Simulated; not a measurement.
**Polymorphs of Cr3CdN**

Level of theory: DFT PBE, scalar-relativistic, plane waves, PAW. Settings: cutoff 420 eV, Γ-centred meshes spaced at most about 0.3 Å⁻¹, and about 0.25 Å⁻¹ or finer for metals (2π included), Gaussian smearing. Spin is collinear in cells that carry moments; the others ran without spin or lost their moments.

The zero of energy is the elements' standard structures at the same level (N₂ as a molecule); no fitted shifts are applied.

Temperature and zero-point effects are left out. Only the structures computed here compete, so a lower one can exist. Another magnetic order may lie lower.

Invented guesses were relaxed alike, and ends that match in structure, energy and magnetic state were merged. ΔE counts from the first row. Coordination counts Cd or Cr atoms around N (for each partner element, those within 1.25 times its shortest distance or 1.15 times the sum of covalent radii, where it is the nearest in units of that sum or under 1.3; the shortest distance is added where it is long for a bond). The ends were matched against large subsets of the Crystallography Open Database and the Materials Project, so a missing match doesn't prove that a structure is unreported.

| # | reached from | type and space group | atoms | Å³/atom | coordination | ΔE (meV/atom) | gap on mesh (eV) | moments | in databases |
| --- | --- | --- | --- | --- | --- | --- | --- | --- | --- |
| 1 | LaCuO3 type (Pm-3m) | antiperovskite, Pm-3m (No. 221) | 5 | 11.9 | N 6 | 0 | 0.00 | none | no match |
| 2 | random cell | P-6m2 (No. 187) | 5 | 19.9 | N 6 from 2.7 Å | 1825 | 0.00 | opposed, unequal moments (Cr +3.0, Cr -2.3, N -0.5 μB) | no match |
| 3 | RbGeI3 type (Pm-3m), changed on relaxing | P4/mmm (No. 123) | 5 | 26.8 | N 12 from 3.6 Å | 2427 | 0.00 | opposed, 3.8 μB | no match |

The lowest: Space group Pm-3m (No. 221), cubic, a = 3.905 Å. Around Cr lie 2 N at 1.95 Å, 4 Cd at 2.76 Å and 8 Cr at 2.76 Å; around Cd lie 12 Cr at 2.76 Å; N is surrounded by 6 Cr at 1.95 Å. Its energy over the elements is +0.04 eV/atom. It can't be a ground state, since the elements alone are lower. An observed structure of this formula, if there is one, may be missing.

```xyz
5
Lattice="3.9045 0.0000 0.0000 0.0000 3.9045 0.0000 0.0000 0.0000 3.9045" Properties=species:S:1:pos:R:3 pbc="T T T"
Cr    1.9523    0.0000    0.0000
Cr    0.0000    1.9523    0.0000
Cr    0.0000    0.0000    1.9523
Cd    1.9523    1.9523    1.9523
N     0.0000    0.0000    0.0000
```

The second: Space group P-6m2 (No. 187), hexagonal, a = 4.073 Å, c = 6.915 Å. Around Cd lie 3 Cr at 2.35 Å; around Cr on a site of symmetry 3m lie 1 Cr at 2.20 Å, 1 Cr at 2.52 Å and 3 N at 2.67 Å; around Cr on a site of symmetry -6m2 lie 2 Cr at 2.20 Å and 3 Cd at 2.35 Å; around N lie 6 Cr at 2.67 Å. Counting Cd or Cr atoms around N, the first has N 6 and the second has N 6 from 2.7 Å. Cells relaxed within their symmetry can be saddle points. Some types were kept out of the candidates beforehand, so the set may lack a known form.
